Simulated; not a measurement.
Structure search for Rb2As

The calculation used an electronic-structure code, DFT PBE, scalar-relativistic, plane waves, PAW. All cells share a 420 eV cutoff and Γ-centred k meshes spaced at most about 0.3 Å⁻¹ (about 0.25 or finer for metals, 2π included). No spin polarisation.

Formation energies are uncorrected and refer to the elements' standard structures at the same level.

All energies are static (0 K, no zero-point motion). The comparison covers the computed candidates alone. In P6/mmm, P4/mmm an odd number of electrons in the primitive cell allows no gap without spin; a larger cell or a magnetic state could open one. The reference form of As is held partly by dispersion forces, which this level lacks.

Invented guesses were relaxed alike, and ends that match in structure were merged. ΔE counts from the first row. Coordination counts As atoms around Rb (those within 1.25 times the shortest such distance or 1.15 times the sum of covalent radii; the shortest distance is added where it is long for a bond; a slash parts the counts of unlike sites). The ends were matched against large subsets of the Crystallography Open Database and the Materials Project, so a missing match doesn't prove that a structure is unreported.

```csv
#,reached from,type and space group,atoms,Å³/atom,coordination,ΔE (meV/atom),gap on mesh (eV),in databases
1,AlB2 type (P6/mmm),P6/mmm (No. 191),3,34.4,Rb 6,0,0.00,no match
2,ordered vacancies on the anion sites of rock salt,P4/mmm (No. 123),3,56.6,Rb 2/4,120,0.00,no match
3,cubic Laves (C15) type (Fd-3m),"cubic Laves (C15), Fd-3m (No. 227)",6,39.1,Rb 6 from 4.1 Å,563,0.00,no match
```

The lowest: Space group P6/mmm (No. 191), hexagonal, a = 5.798 Å, c = 3.543 Å. Rb is surrounded by 5 Rb at 3.35–3.54 Å and 6 As at 3.79 Å; As is surrounded by 2 As at 3.54 Å and 12 Rb at 3.79 Å. Its energy over the elements is −0.12 eV/atom. A negative formation energy is needed for stability but isn't enough: competing phases decide. An observed structure of this formula, if there is one, may be missing.

```cif
data_structure
_symmetry_space_group_name_H-M 'P6/mmm'
_symmetry_Int_Tables_number 191
_cell_length_a 5.7976
_cell_length_b 5.7976
_cell_length_c 3.5432
_cell_angle_alpha 90.000
_cell_angle_beta 90.000
_cell_angle_gamma 120.000
_cell_volume 103.14
loop_
_atom_site_label
_atom_site_type_symbol
_atom_site_symmetry_multiplicity
_atom_site_Wyckoff_symbol
_atom_site_fract_x
_atom_site_fract_y
_atom_site_fract_z
_atom_site_occupancy
Rb1 Rb 2 d 0.33333 0.66667 0.50000 1
As1 As 1 a 0.00000 0.00000 0.00000 1
```

The second: Space group P4/mmm (No. 123), tetragonal, a = 5.003 Å, c = 6.784 Å. Rb on its first site has 2 As at 3.39 Å; Rb on its second site is surrounded by 4 As at 3.54 Å; As has 6 Rb at 3.39–3.54 Å. Counting As atoms around Rb, the first has Rb 6 and the second has Rb 2/4. Cells relaxed within their symmetry can be saddle points.

```yaml
crystal:
  lattice:
    - [5.00302, 0.00000, 0.00000]
    - [0.00000, 5.00302, 0.00000]
    - [0.00000, 0.00000, 6.78389]
  atoms:
    - { symbol: Rb, position: [0.00000, 0.00000, 0.00000] }
    - { symbol: Rb, position: [0.50000, 0.50000, 0.50000] }
    - { symbol: As, position: [0.00000, 0.00000, 0.50000] }
```

Some structure types and database cells were kept out of the candidates from the start, so a known form may be missing.
